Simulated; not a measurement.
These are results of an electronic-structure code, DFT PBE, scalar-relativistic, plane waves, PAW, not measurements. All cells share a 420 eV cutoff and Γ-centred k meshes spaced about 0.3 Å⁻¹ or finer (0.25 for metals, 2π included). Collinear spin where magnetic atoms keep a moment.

All energies are static (0 K, no zero-point motion).

Compare these two cells of TiSn2Te4, each relaxed at this level.

A. (no moments)

```xyz
7
Lattice="4.6022 -6.1700 0.0000 4.6022 6.1700 0.0000 0.0000 0.0000 4.1967" Properties=species:S:1:pos:R:3 pbc="T T T"
Ti    0.0000    0.0000    0.0000
Sn    2.3011   -3.0850    2.0983
Sn    2.3011    3.0850    2.0983
Te    4.6022    3.3362    0.0000
Te    4.6022   -3.3362    0.0000
Te    1.9474    0.0000    2.0983
Te    7.2570    0.0000    2.0983
```

B. (ferromagnetic moments up to 0.3 μB)

```xyz
7
Lattice="2.0445 1.1804 15.7450 -2.0445 1.1804 15.7450 0.0000 -2.3608 15.7450" Properties=species:S:1:pos:R:3 pbc="T T T"
Ti    0.0000    0.0000    0.0000
Sn    0.0000    0.0000   20.0496
Sn    0.0000    0.0000   27.1854
Te    0.0000    0.0000    6.0204
Te    0.0000    0.0000   41.2147
Te    0.0000    0.0000   14.1503
Te    0.0000    0.0000   33.0848
```

Question: Which would you expect to be lower, and how large is the difference?

Answer: A is lower, by 11 meV/atom. A has space group Cmmm (No. 65), 34.0 Å³/atom and no gap on its mesh; B has space group R-3m (No. 166), 32.6 Å³/atom and no gap. Counting Te atoms around Sn and Ti (those within 1.25 times the shortest such distance or 1.15 times the sum of covalent radii, 1.27 where that leaves under three; a plus sign parts nearer from farther groups), A has Ti 6, Sn 6 and B has Ti 6, Sn 3+3. Their magnetic states differ too. Both come from trial cells of a structure search.

The k mesh leaves some 4 meV/atom of noise in the energy of each metallic cell. Weakly bound directions are ill-defined at this level, which has no dispersion term (R-3m), and this can change margins and order among such cells. These runs have no spin–orbit coupling, which can matter for Te. The zero gap of Cmmm may come from the functional, which often closes small gaps, or the cell may be a true semimetal. The magnetic state reached may not be the lowest. Trial moments fell under 0.15 μB along the way in Cmmm; another start might hold them. Cells relaxed within their symmetry can be saddle points. Some types were kept out of the candidates beforehand, so the set may lack a known form.

Wall-clock times with 7 atoms in the input, where recorded: PBE single point, 1.8 min on one thread; PBE cell relaxation (2 runs), 2.9 to 14 min each on 1 to 4 threads. They ran on AMD EPYC 7R43 (Zen 3). Launch command of the longest: `dft run input.yaml --threads 4 --pin off --max-ram 10240MiB --backend cpu --events-out ev --progress --plain --runs-dir out`. Each time covers all that its run computed. The hosts were shared, and the program was a development build.
